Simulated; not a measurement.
Stackings of close-packed layers of Ge (tetrahedral net, letters for double layers), each relaxed to a stress under 0.05 GPa; h and k mark layers whose two neighbours have the same or different letters; energies count from the stacking AB (P6_3/mmc).

Computed with an electronic-structure code, DFT PBE, scalar-relativistic, plane waves, PAW.

Plane waves to 420 eV, a k mesh through Γ of 12×12×6 on the computed 6-atom cell and Gaussian smearing (0.10 eV); no spin polarisation.

Start (ABC (kkk)):

```yaml
crystal:
  lattice:
    - [4.05821, 0.00000, 0.00000]
    - [-2.02911, 3.51451, 0.00000]
    - [0.00000, 0.00000, 10.03709]
  atoms:
    - { symbol: Ge, position: [0.00000, 0.00000, 0.00000] }
    - { symbol: Ge, position: [0.00000, 0.00000, 0.25000] }
    - { symbol: Ge, position: [0.33333, 0.66667, 0.33333] }
    - { symbol: Ge, position: [0.33333, 0.66667, 0.58333] }
    - { symbol: Ge, position: [0.66667, 0.33333, 0.66667] }
    - { symbol: Ge, position: [0.66667, 0.33333, 0.91667] }
```

Question: What does the relaxation give?

Answer: The free energy falls by 1 meV/atom.

- excess energy (meV/atom): -17.7
- excess energy on a denser mesh (meV/atom): -18.0
- spacing of like layers (Å): 3.326
- a (Å): 4.074
- gap on the mesh (eV): 0
- denser mesh: 21×21×12

Relaxed structure:
```
CELL_PARAMETERS angstrom
4.07431 0.00000 0.00000
-2.03716 3.52846 0.00000
0.00000 0.00000 9.97678
ATOMIC_POSITIONS crystal
Ge 0.00000 0.00000 0.99996
Ge 0.00000 0.00000 0.25004
Ge 0.33333 0.66667 0.33329
Ge 0.33333 0.66667 0.58338
Ge 0.66667 0.33333 0.66662
Ge 0.66667 0.33333 0.91671
```

Small energy differences in metals hang on the k mesh (about 10 mJ/m² or 1 to 2 meV/atom on the mesh of the relaxation).

Time: 6.8 min on 1 thread of AMD EPYC (Zen 3) (shared host), peak memory 0.78 GiB.

The bands only touch here, so at this level the crystal is a zero-gap semiconductor or semimetal, not an ordinary metal; spin–orbit coupling, left out, can open or move such a gap.